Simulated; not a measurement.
Theory: DFT PBE, scalar-relativistic, plane waves, PAW. All cells share a 420 eV cutoff and Γ-centred k meshes spaced about 0.3 Å⁻¹ or finer (0.25 for metals, 2π included). Collinear spin where magnetic atoms keep a moment.

These are static total energies at zero pressure.

Two forms of Ga3Mo were relaxed alike.

A. (no moments)

```xyz
16
Lattice="6.5473 0.0000 0.0000 0.0000 6.5473 0.0000 0.0000 0.0000 7.4168" Properties=species:S:1:pos:R:3 pbc="T T T"
Ga    3.2736    0.0000    3.7084
Ga    0.0000    3.2736    3.7084
Ga    4.3897    2.1576    5.5717
Ga    4.3897    2.1576    1.8451
Ga    2.1576    4.3897    1.8451
Ga    2.1576    4.3897    5.5717
Ga    3.2736    0.0000    0.0000
Ga    0.0000    3.2736    0.0000
Ga    1.1161    1.1161    1.8633
Ga    1.1161    1.1161    5.5535
Ga    5.4312    5.4312    1.8633
Ga    5.4312    5.4312    5.5535
Mo    5.6631    0.8842    3.7084
Mo    0.8842    5.6631    3.7084
Mo    2.3895    2.3895    0.0000
Mo    4.1578    4.1578    0.0000
```

B. (ferromagnetic moments up to 0.6 μB)

```xyz
4
Lattice="-1.9082 1.9082 4.2492 1.9082 -1.9082 4.2492 1.9082 1.9082 -4.2492" Properties=species:S:1:pos:R:3 pbc="T T T"
Ga    0.0000    1.9082    2.1246
Ga    1.9082    0.0000    2.1246
Ga    0.0000    0.0000    4.2492
Mo    0.0000    0.0000    0.0000
```

Question: Which form is favoured at zero pressure, and by what margin per atom?

Answer: A is lower, by 36 meV/atom. A has space group P4_2/mnm (No. 136), 19.9 Å³/atom and no gap on its mesh; B has the TiAl3 (D0_22) type, space group I4/mmm (No. 139), 15.5 Å³/atom and no gap. Counting all near atoms (those within 1.25 times the shortest distance at each site; a plus sign parts nearer from farther groups; a slash parts the counts of unlike sites), A has Ga 3+5/2+8, Mo 9 and B has Ga 12, Mo 12. Their magnetic states differ too. The lower one is the more open, so pressure narrows the difference. In A, Ga on a site of symmetry 2/m is surrounded by 2 Mo at 2.55 Å and 8 Ga at 3.05–3.06 Å; around Ga on a site of symmetry m lie 3 Mo at 2.59–2.73 Å and 5 Ga at 3.05–3.16 Å; Mo is surrounded by 1 Mo at 2.50 Å and 8 Ga at 2.55–2.73 Å. In B, Ga on a site of symmetry -4m2 is surrounded by 8 Ga at 2.70–2.86 Å and 4 Mo at 2.86 Å; Ga on a site of symmetry 4/mmm is surrounded by 4 Mo at 2.70 Å and 8 Ga at 2.86 Å; Mo is surrounded by 12 Ga at 2.70–2.86 Å. Both come from trial cells of a structure search.

Another magnetic order may lie lower. Trial moments fell under 0.15 μB along the way in P4_2/mnm; another start might hold them. Cells relaxed within their symmetry can be saddle points.

Wall times, where recorded: PBE single point (16 atoms), 4.3 min; PBE cell relaxation (2 runs, 4 to 16 atoms), 9.8 to 12 min each. They ran on one thread of Intel Xeon at 2.5 GHz (Skylake/Cascade Lake). Launch command: `dft run input.yaml --threads 1 --pin off --max-ram 2560MiB --backend cpu --events-out ev --progress --plain --runs-dir out`. The times give a sense of scale, and aren't a controlled comparison. The hosts were shared, so the times are rough. The program was a development build.
